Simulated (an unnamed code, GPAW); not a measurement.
## A script for TlBiTe2 (PBE in single-zeta orbitals)

These are simulated results from GPAW 26.7.0, not measurements. The cell was built from a prototype and was relaxed with r2SCAN in plane waves (unnamed code). It may be hypothetical. All runs are without spin polarisation.

The symmetry is R-3m (No. 166, trigonal); a = 4.555 Å, c = 23.819 Å in the conventional setting, 35.66 Å³ an atom. Tl has 6 Te at 3.43 Å; Bi has 6 Te at 3.17 Å; Te has 3 Bi at 3.17 Å and 3 Tl at 3.43 Å.

The basis is minimal: single zeta, one radial function for each shell that the log's basis lists. It describes the filled bands fairly and the empty ones poorly.

The script, run.py:

```python
import json
from ase import Atoms
from gpaw import GPAW, PW, FermiDirac

atoms = Atoms(['Tl', 'Bi', 'Te', 'Te'],
              cell=[[2.2773088, 1.31480485, 7.93963919], [-2.2773088, 1.31480485, 7.93963919], [0.0, -2.6296097, 7.93963919]],
              scaled_positions=[[1.0, 0.0, 0.0], [0.5, 0.5, 0.5], [0.240863934, 0.240863934, 0.240863934], [0.759136066, 0.759136066, 0.759136066]],
              pbc=True)
calc = GPAW(mode='lcao', basis='sz(dzp)', h=0.2, xc='PBE', kpts={'size': (4, 4, 4), 'gamma': True},
            occupations=FermiDirac(0.02), maxiter=100, legacy_gpaw=True, txt='gpaw.txt')
atoms.calc = calc
res = {'energy': atoms.get_potential_energy(force_consistent=True)}
res['electrons'] = calc.get_number_of_electrons()
res['k'] = calc.get_ibz_k_points().tolist()
res['levels'] = [calc.get_eigenvalues(kpt=i).tolist() for i in range(len(res['k']))]
points = [[0.0, 0.0, 0.0], [0.5, 0.5, 0.5], [0.815051, 0.184949, 0.5], [0.5, -0.184949, 0.184949], [0.5, 0.0, 0.0], [0.342474, -0.342474, 0.0], [0.657526, 0.0, 0.342474], [0.5, 0.0, 0.5], [0.335938, 0.335938, 0.460938]]
bands = calc.fixed_density(kpts=points, symmetry='off', txt='bands.txt')
res['points'] = [bands.get_eigenvalues(kpt=i).tolist() for i in range(len(points))]
json.dump(res, open('results.json', 'w'))
print('free energy (eV):', round(res['energy'], 5))
```

Command: `python run.py`.

The log gpaw.txt, trimmed of paths, versions and times, then the last line on the terminal. An iter line gives the energy in eV and the logarithms of the changes of orbitals (plane waves alone) and density (c: converged):

```
___ ___ ___ _ _ _
 |   |   |_  | | | |

 | | | | | . | | | |

 |__ |  _|___|_____|  26.7.0
 |___|_|

Input parameters:
  basis: sz(dzp)
  h: 0.2
  kpts: {gamma: True,
         size: (4, 4, 4)}
  maxiter: 100
  mode: lcao
  occupations: {fixmagmom: False,
                name: fermi-dirac,
                width: 0.02}
  xc: PBE

System changes: positions, numbers, cell, pbc, initial_charges, initial_magmoms

Initialize ...

species:
  Tl:
    name:    Thallium
    Z:       81.0
    valence: 13
    core:    68
    charge:  0.0  # [|e|]
    compensation charges:
      type: gauss
      rc: 0.38  # [Å]
      lmax: 2
    cutoffs:
      filter: 2.11  # [Å]
      core: 2.55  # [Å]
    projectors
    | kind |    occ | energy [eV] | rcut [Å] |

    |------|--------|-------------|----------|

    |   6s |  2.000 |      -9.493 |    1.212 |

    |   6p |  1.000 |      -2.379 |    1.270 |

    |   5d | 10.000 |     -15.517 |    1.191 |

    |    s |        |      17.718 |    1.212 |

    |    p |        |      24.832 |    1.270 |

    |    d |        |      11.695 |    1.191 |

    LCAO basis set for Tl:
      Name: sz(dzp)
      Number of radial functions: 3
      Number of spherical harmonics: 9
        l=0, rc=7.3438 Bohr: 6s-sz confined orbital
        l=1, rc=11.0312 Bohr: 6p-sz confined orbital
        l=2, rc=4.8750 Bohr: 5d-sz confined orbital
      Number of RI-basis functions 0

  Bi:
    name:    Bismuth
    Z:       83.0
    valence: 15
    core:    68
    charge:  0.0  # [|e|]
    compensation charges:
      type: gauss
      rc: 0.38  # [Å]
      lmax: 2
    cutoffs:
      filter: 2.23  # [Å]
      core: 2.33  # [Å]
    projectors
    | kind |    occ | energy [eV] | rcut [Å] |

    |------|--------|-------------|----------|

    |   6s |  2.000 |     -14.385 |    1.286 |

    |   6p |  3.000 |      -4.580 |    1.275 |

    |   5d | 10.000 |     -27.119 |    1.349 |

    |    s |        |      12.827 |    1.286 |

    |    p |        |      22.631 |    1.275 |

    |    d |        |       0.093 |    1.349 |

    LCAO basis set for Bi:
      Name: sz(dzp)
      Number of radial functions: 3
      Number of spherical harmonics: 9
        l=0, rc=6.4219 Bohr: 6s-sz confined orbital
        l=1, rc=8.9531 Bohr: 6p-sz confined orbital
        l=2, rc=4.2344 Bohr: 5d-sz confined orbital
      Number of RI-basis functions 0

  Te:
    name:    Tellurium
    Z:       52.0
    valence: 6
    core:    46
    charge:  0.0  # [|e|]
    compensation charges:
      type: gauss
      rc: 0.36  # [Å]
      lmax: 2
    cutoffs:
      filter: 2.09  # [Å]
      core: 3.17  # [Å]
    projectors
    | kind |    occ | energy [eV] | rcut [Å] |

    |------|--------|-------------|----------|

    |   5s |  2.000 |     -15.089 |    1.180 |

    |   5p |  4.000 |      -5.955 |    1.196 |

    |    s |        |      12.123 |    1.180 |

    |    p |        |      21.256 |    1.196 |

    |    d |        |       0.000 |    1.238 |

    LCAO basis set for Te:
      Name: sz(dzp)
      Number of radial functions: 2
      Number of spherical harmonics: 4
        l=0, rc=6.2500 Bohr: 5s-sz confined orbital
        l=1, rc=8.0156 Bohr: 5p-sz confined orbital
      Number of RI-basis functions 0

Reference energy: -1504474.730092  # eV

Spin-paired calculation

Convergence criteria:
 Maximum [total energy] change in last 3 cyles: 0.0005 eV / valence electron
 Maximum integral of absolute [dens]ity change: 0.0001 electrons / valence electron
 Maximum integral of absolute [eigenst]ate change: 4e-08 eV^2 / valence electron
 Maximum number of scf [iter]ations: 100
 (Square brackets indicate name in SCF output, whereas a 'c' in
 the SCF output indicates the quantity has converged.)

Symmetries present (total): 4

  ( 1  0  0)  ( 0  1  0)  ( 0 -1  0)  (-1  0  0)
  ( 0  1  0)  ( 1  0  0)  (-1  0  0)  ( 0 -1  0)
  ( 0  0  1)  ( 0  0  1)  ( 0  0 -1)  ( 0  0 -1)

64 k-points: 4 x 4 x 4 Monkhorst-Pack grid + [1/8,1/8,1/8]
24 k-points in the irreducible part of the Brillouin zone
       k-points in crystal coordinates                weights
   0:     0.00000000    0.00000000    0.00000000          1/64
   1:     0.00000000    0.00000000    0.25000000          2/64
   2:     0.00000000    0.00000000    0.50000000          1/64
   3:     0.25000000   -0.25000000    0.00000000          2/64
   4:     0.25000000   -0.25000000    0.25000000          4/64
   5:     0.25000000   -0.25000000    0.50000000          2/64
   6:     0.25000000    0.00000000   -0.25000000          4/64
   7:     0.25000000    0.00000000    0.00000000          4/64
   8:     0.25000000    0.00000000    0.25000000          4/64
   9:     0.25000000    0.00000000    0.50000000          4/64
          ...
  23:     0.50000000    0.50000000    0.50000000          1/64

Wave functions: LCAO
  Diagonalizer: Serial LAPACK
  Atomic Correction: dense with blas
  Data-type: complex

Occupation numbers: Fermi-Dirac:
  width: 0.0200  # eV

Eigensolver
   LCAO using direct dense diagonalizer

Densities:
  Coarse grid: 20*20*20 grid
  Fine grid: 40*40*40 grid
  Total Charge: 0.000000

Density mixing:
  Method: separate
  Backend: msr1
  Linear mixing parameter: 0.05
  old densities: 10
  Width of damping distribution: 1.1
  Damping of long wavelength oscillations: 20

Hamiltonian:
  XC and Coulomb potentials evaluated on a 40*40*40 grid
  Using the PBE Exchange-Correlation functional
  Interpolation: tri-quintic (5. degree polynomial)
  Poisson solver: FastPoissonSolver using
    Stencil: 12*3+1=37 point O(h^6) finite-difference Laplacian
    FFT axes: [np.int64(0), np.int64(1), np.int64(2)]
    FST axes: []

XC parameters: PBE with 2 nearest neighbor stencil

Total number of cores used: 1

Number of atoms: 4
Number of atomic orbitals: 26
Number of bands in calculation: 26
Number of valence electrons: 40
Bands to converge: occupied
Positions:
   0 Tl     2.277309    1.314805    7.939639    ( 0.0000,  0.0000,  0.0000)
   1 Bi     0.000000    0.000000   11.909459    ( 0.0000,  0.0000,  0.0000)
   2 Te     0.000000   -0.000000    5.737118    ( 0.0000,  0.0000,  0.0000)
   3 Te     0.000000    0.000000   18.081799    ( 0.0000,  0.0000,  0.0000)

Unit cell:
           periodic     x           y           z      points  spacing
  1. axis:    yes    2.277309    1.314805    7.939639    20     0.1946
  2. axis:    yes   -2.277309    1.314805    7.939639    20     0.1946
  3. axis:    yes    0.000000   -2.629610    7.939639    20     0.1946

  Lengths:   8.363774   8.363774   8.363774
  Angles:   31.600261  31.600261  31.600261

Effective grid spacing dv^(1/3) = 0.2612

iter:   1    -8.849734        c
iter:   2    -8.803148        c -1.45
iter:   3    -8.670182        c -1.49
iter:   4    -8.662633        c -2.01
iter:   5    -8.662062c       c -2.63
iter:   6    -8.662028c       c -3.39
iter:   7    -8.662025c       c -3.95
iter:   8    -8.662025c       c -4.93c

Converged after 8 iterations.

Energy contributions relative to reference atoms: (reference = -1504474.730092)

Kinetic:       +153.880954
Potential:     -144.994042
External:        +0.000000
XC:             -21.071932
Entropy (-ST):   -0.000011
Local:           +3.523001
SIC:             +0.000000
--------------------------
Free energy:     -8.662030
Extrapolated:    -8.662025

Showing only first 2 kpts
 Kpt  Band  Eigenvalues  Occupancy
  0    18      4.36110    2.00000
  0    19      5.42857    1.99778
  0    20      5.70065    0.00222
  0    21      6.52015    0.00000

  1    18      4.09884    2.00000
  1    19      4.71256    2.00000
  1    20      6.83504    0.00000
  1    21      7.32452    0.00000

Fermi level: 5.56461

Gap: 0.272 eV
Transition (v -> c):
  (s=0, k=0, n=19, [0.00, 0.00, 0.00]) -> (s=0, k=0, n=20, [0.00, 0.00, 0.00])
No difference between direct/indirect transitions

free energy (eV): -8.66203
```

The gap in the log is over the mesh alone; results.json adds the listed points. PBE in single-zeta orbitals gives a gap of 0.27 eV. On the same cell, plane-wave PBE (unnamed code, 6×6×6 k points and the special points) gives a gap of 0.40 eV and r2SCAN a gap of 0.66 eV; on shared hosts these took about 11 and 25 core-seconds on the 4-atom cell. Spin-orbit coupling, left out in all these runs, can cut or reorder the gap by tenths of an eV, up to about 1 eV with Pb or Bi.

Spin-orbit coupling is left out; in compounds of Pb, Bi, Tl or Hg it can lower a gap by up to about 1 eV, split its edges or invert the bands.
